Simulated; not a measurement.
An ordered 4-atom cell of Cd₂SeS on the zincblende lattice (R3m), relaxed with r2SCAN, was run under altered settings. All numbers are computed, without spin polarisation but where a row says otherwise.

```
S Se Cd
1.0
     2.12259    1.22548    6.94238
    -2.12259    1.22548    6.94238
     0.00000   -2.45095    6.94238
S Se Cd
1 1 2
Direct
  0.99932 0.99932 0.99932
  0.50086 0.50086 0.50086
  0.62838 0.62838 0.62838
  0.12144 0.12144 0.12144
```

The base run's other keys:
```yaml
kpoints:
  mp_grid: { grid: [4, 4, 4] }
hamiltonian:
  xc: hse06
scf:
  occupations: { method: fixed }
  n_extra_bands: 5
```

It takes 16 iterations with 2123 plane waves at 420 eV and 13 k points, and leaves a mean stress of +0.29 GPa. The gap over this mesh is 1.633 eV. It ran on 4 threads of Arm Neoverse V1 (shared host).

Outcomes, with energy and stress as changes against the base:
```csv
setting,outcome,ΔF (meV/atom),Δ mean stress (GPa),gap on the mesh (eV),iterations,wall time
"PBE hybrid, exx coeff 0.3, unscreened",converged,–,-0.4,2.613,20,40 s
hamiltonian.xc: hf,converged,–,+4.6,7.743,26,52 s
scf.n_extra_bands: 5000,refused,–,–,–,–,0.62 s
hamiltonian.pseudopotentials: ultrasoft,refused,–,–,–,–,0.01 s
```
A dash marks a value that wasn't obtained or can't be compared. Stress is positive in compression. The base took 33 s.

- PBE hybrid, exx coeff 0.3, unscreened. That is 30 % exact exchange, at all ranges, against HSE06's 25 % screened at 0.208 1/Å. The mean stress moves by -0.4 GPa and the gap on the mesh by +0.980 eV (to 2.613). Totals of different functionals aren't comparable.
- hamiltonian.xc: hf. The mean stress moves by +4.6 GPa and the gap on the mesh by +6.110 eV (to 7.743). It's another functional on the same cell, so totals aren't comparable.
- scf.n_extra_bands: 5000. It is rejected at once. Error: inconsistent input (scf.n_extra_bands, basis.ecutwfc, kpoints): n_bands = 5031 exceeds the smallest per-k basis n_pw = 2093 (k-point 7, counted from 0 among those solved) — raise basis.ecutwfc or lower scf.n_extra_bands
- hamiltonian.pseudopotentials: ultrasoft. It is rejected at once. Error: YAML parse error: line 15 column 29: unknown variant `uspp`, expected one of nc, nc_fr, paw, paw_fr, all_electron

Spin-orbit coupling is left out.

The program warns that its thresholds are loose for a hybrid's stress.
